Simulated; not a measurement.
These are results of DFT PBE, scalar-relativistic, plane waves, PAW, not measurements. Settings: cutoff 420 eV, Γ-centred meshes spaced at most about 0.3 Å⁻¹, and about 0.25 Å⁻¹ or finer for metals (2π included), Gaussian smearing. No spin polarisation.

Temperature and zero-point effects are left out.

Problem. Which of these relaxed structures of Sc₂BP₃ is the lowest in energy?
1.

Space group Pm (No. 6). a = 4.051 Å, b = 3.289 Å, c = 7.254 Å, α = 90.00°, β = 106.29°, γ = 90.00°
```tsv
atom	site	symmetry	x	y	z
Sc	1b	m	0.5110	0.5000	0.2445
Sc	1a	m	0.9911	0.0000	0.7525
B	1a	m	0.6067	0.0000	0.9786
P	1b	m	0.3893	0.5000	0.6174
P	1a	m	0.1196	0.0000	0.3951
P	1b	m	0.8823	0.5000	0.0119
```

2.

Space group R-3m:H (No. 166). a = 5.376 Å, b = 5.376 Å, c = 10.532 Å, α = 90.00°, β = 90.00°, γ = 120.00°
```
atom  site  symmetry       x       y       z
  Sc    6c        3m  0.3333  0.6667  0.8030
   B    3b       -3m  0.3333  0.6667  0.1667
   P    9e      .2/m  0.0000  0.5000  0.0000
```

Solution. 1. The other, cell 2, lies 0.58 eV/atom higher. Cell 1 holds P–P chains (shortest 2.35 Å); in cell 2 the shortest P–P distance is 2.69 Å, near bonding range too. Origin: cell 1, invented, then shaken at random and relaxed again; cell 2, invented.

Cells relaxed within their symmetry can be saddle points. Some structure types and database cells were kept out of the candidates from the start, so a known form may be missing.
